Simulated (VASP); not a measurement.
The system is GdSe.

```
CELL_PARAMETERS angstrom
0.00000 3.18823 3.18823
3.18823 0.00000 3.18823
3.18823 3.18823 0.00000
ATOMIC_POSITIONS crystal
Gd 0.00000 0.00000 0.00000
Se 0.25000 0.25000 0.25000
```

The cell comes from a database or a generator and needn't be the stable form of this composition.

Base run:

```yaml
Program: VASP 6.6.1
Functional: PBEsol
Potentials_or_basis: VASP PAW PBE potentials, release 64 (Gd, Se)
Cutoff: 520 eV
k_mesh: 5 × 5 × 5
Occupations: gaussian, width 0.05 eV
Spin: collinear spin, ferromagnetic start
Starting_moments: "[7.0, 0.0] μB"
Fixed_moment: 4 μB
Hubbard_terms: Gd f U = 4 eV
```

Its results: pressure 1.8 GPa; net moment 4.00 μB per cell; site moments Gd +4.59; Se -0.04 μB.

Question: The run is repeated on the same cell with these changes: fixed moment from 4 μB to none; further incar settings from ALGO = Normal; EDIFF = 1e-06 to ALGO = Normal; EDIFF = 1e-07. What comes out?

Answer: Pressure 0.5 GPa; net moment 7.55 μB per cell; site moments Gd +7.02; Se -0.04 μB.

Caveats: the PAW data sets were made with another functional, which shifts forces and pressure a little; a cell with one magnetic atom can't hold antiferromagnetic order, which such compounds often take; the moment is held away from its start (some runs); the total moment is fixed, so each spin has its own Fermi level (some runs).

Cost: of two timed runs behind this (PBEsol+U single point; inputs of 2 atoms), the shorter took 33 s of wall time and the longer 40 s, on one MPI rank of Intel Xeon 6975P-C (Granite Rapids). Launch command: `mpirun -np 1 vasp_std > vasp.out`. The hosts were shared with other jobs.
